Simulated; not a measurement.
# Heating and cooling a random packing of Ag3Sn5

A packing of 24 atoms, thrown in at random and pushed apart as soft spheres with like charges further apart (9 Ag, 15 Sn) went through Langevin stages in a fixed cell of 24.66 Å³/atom, at one k point, without spin and with a Fermi–Dirac width of kT (0.05 eV at least). Level of theory: DFT PBE, scalar-relativistic, plane waves, PAW.

```json
{"thermostat (K)": "1130", "duration (fs)": "72", "friction (1/fs)": "0.030", "cutoff (eV)": "320", "mean T (K)": "1303", "mean P (GPa)": "5.1", "mean square displacement (Å²)": "0.08"}
{"thermostat (K)": "1130", "duration (fs)": "126", "friction (1/fs)": "0.005", "cutoff (eV)": "420", "mean T (K)": "1476", "mean P (GPa)": "4.9", "mean square displacement (Å²)": "0.29"}
{"thermostat (K)": "810", "duration (fs)": "135", "friction (1/fs)": "0.005", "cutoff (eV)": "420", "mean T (K)": "1003", "mean P (GPa)": "3.7", "mean square displacement (Å²)": "0.21"}
{"thermostat (K)": "500", "duration (fs)": "132", "friction (1/fs)": "0.015", "cutoff (eV)": "420", "mean T (K)": "488", "mean P (GPa)": "2.7", "mean square displacement (Å²)": "0.07"}
{"thermostat (K)": "300", "duration (fs)": "84", "friction (1/fs)": "0.015", "cutoff (eV)": "420", "mean T (K)": "378", "mean P (GPa)": "2.2", "mean square displacement (Å²)": "0.03"}
```

Means run over the second half of a stage; pressure includes the kinetic part; displacements count from the stage's start, the atoms' common shift taken off. In so short a run the atoms moved about a bond length or less in the hot stages, so this is an annealed packing, not a quenched equilibrium liquid.

Cell and atoms were then relaxed on coarser meshes and computed once more: Plane waves to 420 eV, a k mesh through Γ of 3×3×3 on the computed 24-atom cell and Gaussian smearing (0.10 eV); no spin polarisation.

What structure is left?

One draw of many: 24.39 Å³/atom with no gap on the mesh, 0.09 eV/atom above the elements' standard states (static lattices, no corrections for gases) (a random packing after short dynamics, relaxed).

Counting as bonded all pairs within 1.3 times the summed covalent radii:

```json
{"atom → neighbour": "Ag → Ag", "mean count": "4.00", "mean length (Å)": "3.05", "spread (Å)": "0.23"}
{"atom → neighbour": "Ag → Sn", "mean count": "6.44", "mean length (Å)": "3.16", "spread (Å)": "0.24"}
{"atom → neighbour": "Sn → Ag", "mean count": "3.87", "mean length (Å)": "3.16", "spread (Å)": "0.24"}
{"atom → neighbour": "Sn → Sn", "mean count": "6.40", "mean length (Å)": "3.30", "spread (Å)": "0.15"}
```

Angles between all pairs of such bonds at an atom (mean ± spread): 97 ± 33° at Ag, 97 ± 33° at Sn.

```
Sn Ag
1.0
     8.36568    0.06868    0.05035
     0.07631    8.26617   -0.14825
     0.04713   -0.14389    8.46924
Sn Ag
15 9
Direct
  0.84886 0.96403 0.19051
  0.22649 0.12928 0.07806
  0.47939 0.52756 0.84982
  0.21110 0.27003 0.73580
  0.17707 0.78534 0.23379
  0.72455 0.33067 0.27508
  0.37880 0.45362 0.20416
  0.83191 0.39530 0.69332
  0.76145 0.01464 0.55719
  0.98019 0.50143 0.01805
  0.17991 0.77968 0.84733
  0.07107 0.27365 0.38228
  0.76690 0.76550 0.85150
  0.25558 0.59282 0.53695
  0.62719 0.17379 0.93828
  0.60148 0.63678 0.53844
  0.68416 0.66228 0.19718
  0.92484 0.67979 0.45796
  0.47855 0.24990 0.49962
  0.13652 0.96947 0.54643
  0.44515 0.97938 0.70540
  0.95376 0.06168 0.85816
  0.47049 0.86509 0.02899
  0.47231 0.90777 0.36994
```

The final mesh leaves forces up to 0.27 eV/Å and stresses up to 0.9 GPa: the relaxation ran on a coarser mesh, so the cell's shape, its bonds and its energy belong partly to that mesh.

The relaxation stopped before its thresholds.

The k mesh is coarse.

Cost: 6 runs of about 78 core-minutes in all (earlier runs that led there not counted), on Arm Neoverse V1 (shared hosts).